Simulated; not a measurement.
Method: DFT PBE, scalar-relativistic, plane waves, PAW. Settings: cutoff 420 eV, Γ-centred meshes spaced at most about 0.3 Å⁻¹, and about 0.25 Å⁻¹ or finer for metals (2π included), Gaussian smearing. No spin polarisation.

Each guess is relaxed in cell and atoms at zero pressure, on a coarse mesh first where it starts far from rest and then on a converged one. The steps can't lower the symmetry of the start, but it can rise. Energies are static (0 K, no zero-point motion).

Two unrelaxed guesses for La5N:

A.

```yaml
crystal:
  lattice:
    - [6.25264, 0.00000, 0.00000]
    - [-3.12632, 5.41495, 0.00000]
    - [0.00000, 0.00000, 5.19774]
  atoms:
    - { symbol: La, position: [0.33333, 0.66667, 0.00000] }
    - { symbol: La, position: [0.66667, 0.33333, 0.00000] }
    - { symbol: La, position: [0.50000, 0.00000, 0.50000] }
    - { symbol: La, position: [0.50000, 0.50000, 0.50000] }
    - { symbol: La, position: [0.00000, 0.50000, 0.50000] }
    - { symbol: N, position: [0.00000, 0.00000, 0.00000] }
```

B.

```yaml
crystal:
  lattice:
    - [5.71779, 0.00000, 0.00000]
    - [-2.85889, 4.95175, 0.00000]
    - [0.00000, 0.00000, 6.36445]
  atoms:
    - { symbol: La, position: [0.50000, 0.00000, 0.00000] }
    - { symbol: La, position: [0.00000, 0.50000, 0.00000] }
    - { symbol: La, position: [0.50000, 0.50000, 0.00000] }
    - { symbol: La, position: [0.00000, 0.00000, 0.73154] }
    - { symbol: La, position: [0.00000, 0.00000, 0.26846] }
    - { symbol: N, position: [0.00000, 0.00000, 0.00000] }
```

Problem. Where do they end, and which end is lower?

Solution. B ends lower, by 0.86 eV/atom. A: P6/mmm at 29.3 Å³/atom → P6/mmm at 33.6 Å³/atom; B: P6/mmm at 30.0 Å³/atom → P6/mmm at 50.4 Å³/atom. Counting La atoms around N (those within 1.25 times the shortest such distance or 1.15 times the sum of covalent radii; a plus sign parts nearer from farther groups; the shortest distance is added where it is long for a bond), the end of A has N 6+12 from 3.5 Å and the end of B has N 2+6. End of A. Conventional cell: a = 6.102 Å, c = 6.247 Å. La on a site of symmetry -6m2 is surrounded by 9 La at 3.52–3.59 Å and 3 N at 3.52 Å; around La on a site of symmetry mmm lie 4 La at 3.05 Å and 4 La at 3.59 Å; N has 6 La at 3.52 Å and 12 La at 4.37 Å. End of B. Conventional cell: a = 6.204 Å, c = 9.078 Å. La on a site of symmetry mmm has 2 N at 3.10 Å, 4 La at 3.10 Å and 4 La at 3.79 Å; La on a site of symmetry 6mm is surrounded by 1 N at 2.18 Å, 6 La at 3.79 Å and 1 La at 4.36 Å; N is surrounded by 2 La at 2.18 Å and 6 La at 3.10 Å.

Ends held by symmetry can be saddle points. Neither end is the lowest form computed: that has space group F-43m (No. 216) and lies 153 meV/atom below the better end. Even the lowest of the cells shown lies +0.38 eV/atom against the elements. Some types were kept out of the candidates beforehand, so the set may lack a known form.
